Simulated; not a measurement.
Computed with DFT PBE, scalar-relativistic, plane waves, PAW. All cells share a 420 eV cutoff and Γ-centred k meshes spaced at most about 0.3 Å⁻¹ (about 0.25 or finer for metals, 2π included). No spin polarisation.

Each guess is relaxed in cell and atoms at zero pressure, on a coarse mesh first where it starts far from rest and then on a converged one. The steps can't lower the symmetry of the start, but it can rise. Energies are static (0 K, no zero-point motion).

Two unrelaxed guesses for SiC4:

Guess 1.

```yaml
crystal:
  lattice:
    - [-1.92298, 1.92298, 3.67424]
    - [1.92298, -1.92298, 3.67424]
    - [1.92298, 1.92298, -3.67424]
  atoms:
    - { symbol: Si, position: [0.08999, 0.08999, 0.00000] }
    - { symbol: C, position: [0.07017, 0.07017, 0.61841] }
    - { symbol: C, position: [0.45177, 0.45177, 0.38159] }
    - { symbol: C, position: [0.07017, 0.45177, 0.00000] }
    - { symbol: C, position: [0.45177, 0.07017, 0.00000] }
```

Guess 2.

```yaml
crystal:
  lattice:
    - [2.60520, 0.00000, 0.00000]
    - [-1.30260, 2.25617, 0.00000]
    - [0.00000, 0.00000, 22.61138]
  atoms:
    - { symbol: Si, position: [0.33333, 0.66667, 0.40000] }
    - { symbol: Si, position: [0.33333, 0.66667, 0.60000] }
    - { symbol: C, position: [0.66667, 0.33333, 0.10000] }
    - { symbol: C, position: [0.66667, 0.33333, 0.30000] }
    - { symbol: C, position: [0.66667, 0.33333, 0.50000] }
    - { symbol: C, position: [0.66667, 0.33333, 0.70000] }
    - { symbol: C, position: [0.66667, 0.33333, 0.90000] }
    - { symbol: C, position: [0.33333, 0.66667, 0.00000] }
    - { symbol: C, position: [0.33333, 0.66667, 0.20000] }
    - { symbol: C, position: [0.33333, 0.66667, 0.80000] }
```

Question: Do they relax into the same structure? If not, which is lower?

Answer: No. Guess 1 ends lower, by 39 meV/atom. Guess 1: I4mm at 10.9 Å³/atom → I4/mmm at 12.9 Å³/atom; Guess 2: P-6m2 at 13.3 Å³/atom → P-6m2 at 12.1 Å³/atom. Counting C atoms around Si (those within 1.25 times the shortest such distance or 1.15 times the sum of covalent radii, 1.27 where that leaves under three), the end of guess 1 has Si 4 and the end of guess 2 has Si 3. The end of guess 1 holds C–C units of three or more atoms (shortest 1.46 Å); the end of guess 2 holds Si–Si nets (shortest 2.55 Å) and C–C nets (shortest 1.47 Å). End of guess 1. Conventional cell: a = 4.135 Å, c = 7.544 Å. Around Si lie 4 C at 1.89 Å; C is surrounded by 2 C at 1.46 Å and 1 Si at 1.89 Å. End of guess 2. Conventional cell: a = 2.548 Å, c = 21.470 Å. Si has 3 C at 1.95 Å and 7 Si at 2.55–2.56 Å; C on a site of symmetry 3m has 4 C at 1.63–1.68 Å; C on a second site of symmetry 3m has 3 C at 1.47 Å; 3 more sites not described.

Ends held by symmetry can be saddle points. Neither end is the lowest form computed: that has space group P6_3/mmc (No. 194) and lies 0.96 eV/atom below the better end. Even the lowest of the cells shown lies +1.16 eV/atom against the elements. No dispersion correction is applied, so the spacing and binding between layers, chains or molecules are poorly described (I4/mmm, P-6m2), and this can change margins and order among such cells. Some types were kept out of the candidates beforehand, so the set may lack a known form.
